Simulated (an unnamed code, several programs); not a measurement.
PbO, CsCl type, relaxed with r2SCAN in the unnamed code (plane waves, PAW): space group Pm-3m (No. 221), cubic; conventional cell a = 3.179 Å, 16.07 Å³ an atom. Pb is surrounded by 8 O at 2.75 Å; O is surrounded by 8 Pb at 2.75 Å. The cell was then scaled with its shape and fractional coordinates held. The structure was generated, not taken from experiment, and needn't be the ground state; spin polarisation is off.

| V (Å³/atom) | E (meV/atom) |
| --- | --- |
| 15.105 | 21.52 |
| 16.069 | 0.00 |
| 16.551 | 4.67 |
| 17.033 | 17.49 |

Problem. Pass a cubic E = c₀ + c₁u + c₂u² + c₃u³, with u = V − 16.189 Å³, through these points.

Solution. c₀ = 0.31, c₁ = +5.061, c₂ = 20.130, c₃ = -2.3851 (meV and Å³).

Problem. Where is the minimum, and what bulk modulus follows?

Solution. dE/du = 0 at u = -0.123, so V₀ = 16.07 Å³. B = V₀ d²E/dV² = 16.07 × (2c₂ + 6c₃u) = 16.07 × 42.021 = 675 meV/Å³, and 1 meV/Å³ is 0.16022 GPa: 108 GPa. A third-order Birch-Murnaghan fit to all five points gives 16.06 Å³ and 107 GPa.

Problem. Predict the energy and the pressure at the withheld volume, 15.587 Å³.

Solution. With u = -0.602: E ≈ 5.08 meV and P = −dE/dV ≈ +3.49 GPa. The run gives 5.01 meV and, from its stress, +3.47 GPa.

Run times: 5 of the runs behind this (r2SCAN single point; inputs of 2 atoms) needed 0.91 to 0.97 s of wall time each (median 0.91 s), on 2 threads of Arm Neoverse V2. Launch command: `dft run input.yaml --threads 2 --pin off --max-ram 2764MiB --backend cpu --events-out ev --progress --plain --runs-dir out`. The hosts were shared, and the unnamed code was a development build.
